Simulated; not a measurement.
Calculated with an electronic-structure code: LiLaO₂, settings compared

input.yaml:

```yaml
crystal:
  lattice:
    - [3.276689, 0.0, 0.0]
    - [-1.638345, 2.837701, 0.0]
    - [-1.638345, 0.9459, 5.523143]
  atoms:
    - { symbol: Li, position: [0.0, 0.0, 0.0] }
    - { symbol: La, position: [0.5, 0.5, 0.5] }
    - { symbol: O, position: [0.24, 0.76, 0.72] }
    - { symbol: O, position: [0.76, 0.24, 0.28] }
  symmetry: { tolerance: 0.0003 }
kpoints:
  mp_grid: { grid: [6, 6, 6], shift: [0, 0, 0] }
magnetization:
  spin_polarized: false
scf:
  occupations: { method: gaussian, width: 0.1703 }
hamiltonian:
  pseudopotentials: { kind: paw }
  xc: pbe
basis:
  ecutwfc: 420
output:
  forces: true
  stress: true
  eigenvalues: true
  write_density: true
  write_potential: true
  elf: true
  volumetric_format: npy
```

Launch command:

```bash
dft run input.yaml --threads 1 --pin off --max-ram 2560MiB --backend cpu --events-out ev --progress --plain --runs-dir out
```

Origin of the cell: a known structure type with other elements, at an estimated volume, so it need not be a known compound.

Output of this run (shortened):

```
Warning: crystal.lattice misses the space group found at crystal.symmetry.tolerance 3.0e-4 in a digit that the deck types, which is why this is a warning: making the lattice exact moves one o […]
Pseudopotentials: kind: paw
Pseudopotential: Li, paw, valence charge 3, recommended cutoff 420 eV (normal), Li.paw
Pseudopotential: La, paw, valence charge 11, recommended cutoff 420 eV (normal), La.paw
Pseudopotential: O, paw, valence charge 6, recommended cutoff 420 eV (normal), O.paw
Functional definition: PBE
  exchange = pbe_x(kappa = kappa, mu = beta*pi^2/3)
  correlation = pbe_c(beta = beta)
Crystal: 4 atoms, lattice volume = 51.356 Å³
Basis set: ecut = 420 eV, 1027 PW (Γ), exchange–correlation on 48×48×80 points (8 copies of the dense FFT grid, shifted against one another)
Bands: 17, of which v1, the nominal top of the filled ones, is band 13 counted from 1 (12 counted from 0)
Symmetry: 12 space group operations
[… 8 lines left out …]
Initial density: superposition of atomic densities (neutral atoms: chi_scale 0, normalization atom), corrected by the library's trained network
Functional: x = pbe(κ = 0.804, μ = 0.219515), c = pbe(β = 0.066725)
SCF iter   1: F=—  HF=-7593.632077 eV  Δρ=4.31e-3  dr2=1.66e-2
SCF iter   2: F=—  HF=-7593.630020 eV  Δρ=3.51e-3  dr2=7.57e-3
SCF iter   3: F=—  HF=-7593.628396 eV  Δρ=1.29e-3  dr2=4.36e-4
SCF iter   4: F=—  HF=-7593.628497 eV  Δρ=4.67e-4  dr2=5.49e-5
SCF iter   5: F=—  HF=-7593.628548 eV  Δρ=9.38e-5  dr2=1.49e-6
SCF iter   6: F=-7593.628551 eV  HF=-7593.628551 eV  Δρ=9.65e-6  dr2=2.16e-8
SCF 1 converged in 6 iterations: F = -7593.628551 eV  dr2 = 2.16e-8
SCF converged after 6 iterations
Free energy (F): -7593.628551 eV
Harris-Foulkes:  -7593.628551 eV  (|F-HF|=3.87e-8)
Internal energy: -7593.628551 eV  (E = F + TS)
E sigma→0 (E₀):  -7593.628551 eV
Fermi energy:    11.025954 eV
--- Per-component energies (eV) ---
  E_band       = -79.952854
  E_kinetic    = 583.079565
  E_local      = -1255.170048  (includes V_loc(G=0)·N_el)
  E_nonlocal   = 161.301561
  E_hartree    = 469.919326
  E_xc         = -304.643700
  E_vxc        = -358.933188  (∫ρ·V_xc dr)
  E_paw        = -5755.820218  (= ΣΔE_a)
  E_vpaw       = -150.073843  (= ΣTr[D̂ρ^β])
  E_aug_tail   = 0.004894  (compensation charges beyond the density's cutoff)
  E_ewald      = -1492.299933
  E_smearing   = -0.000000  (= −TS)
  Σ components = -7593.628551   (vs F -7593.628551, Δ=0.00e0)
--- Forces (eV/Å), atoms counted from 1 ---
  atom   1  Li     0.000000    -0.000000     0.000000
  atom   2  La     0.000000     0.000000     0.000000
  atom   3  O     -0.000000    -0.000000     3.343597
  atom   4  O      0.000000     0.000000    -3.343597
  max |Σ_I F_I| component: 4.44e-16 eV/Å
--- Stress (GPa, compression-positive) ---
       46.527850      -0.000000       0.000001
       -0.000000      46.527850       0.000001
        0.000001       0.000001      17.213990
  P = ⅓ Tr σ = 36.7566 GPa (367.566 kbar)
```

The same input was run again with these changes:

1. `scf.eigensolver.kind` default → davidson; `basis.precision` default → f64; `kpoints.mp_grid.grid` [6, 6, 6] → [4, 4, 4]; `scf.occupations.width` 0.1703 → default; `scf.occupations.method` gaussian → tetrahedron_uncorrected
2. `magnetization` { spin_polarized: false } → { spin_polarized: true } (starts: random); `hamiltonian.dispersion` default → d3bj; typed moments: Li1 1, La2 4, O3 -4, O4 1
3. `hamiltonian.dispersion` default → d4
4. `kpoints.mp_grid.grid` [6, 6, 6] → [4, 4, 4]; `scf.occupations.method` gaussian → cold; `scf.occupations.width` 0.1703 → 0.3; `accuracy` default → medium

```json
{"run": "base", "end": "converged", "SCF iterations": "6", "P (GPa)": "36.76", "max force component (eV/Å)": "3.344", "moment (μB)": "–", "ΔE(σ→0) (meV/atom)": "0"}
{"run": "1", "end": "converged", "SCF iterations": "8", "P (GPa)": "36.82", "max force component (eV/Å)": "3.329", "moment (μB)": "–", "ΔE(σ→0) (meV/atom)": "2.37"}
{"run": "2", "end": "converged", "SCF iterations": "14", "P (GPa)": "33.30", "max force component (eV/Å)": "3.348", "moment (μB)": "0.00", "ΔE(σ→0) (meV/atom)": "–"}
{"run": "3", "end": "converged", "SCF iterations": "6", "P (GPa)": "33.96", "max force component (eV/Å)": "3.270", "moment (μB)": "–", "ΔE(σ→0) (meV/atom)": "–"}
{"run": "4", "end": "converged", "SCF iterations": "6", "P (GPa)": "36.82", "max force component (eV/Å)": "3.329", "moment (μB)": "–", "ΔE(σ→0) (meV/atom)": "2.37"}
```

Energies are compared only where functional, datasets, charge and starting cell are the same.

Caveats of the base run: no spin-orbit coupling, though heavy elements are present; the given cell is far from equilibrium, with atoms too close or a volume far off; wide smearing.

Run 2: a starting moment was lost; typed moments were cut to what the open shells hold.

The base run took 6 s of wall time on 1 CPU thread(s) of a shared host, from the program's own first density.
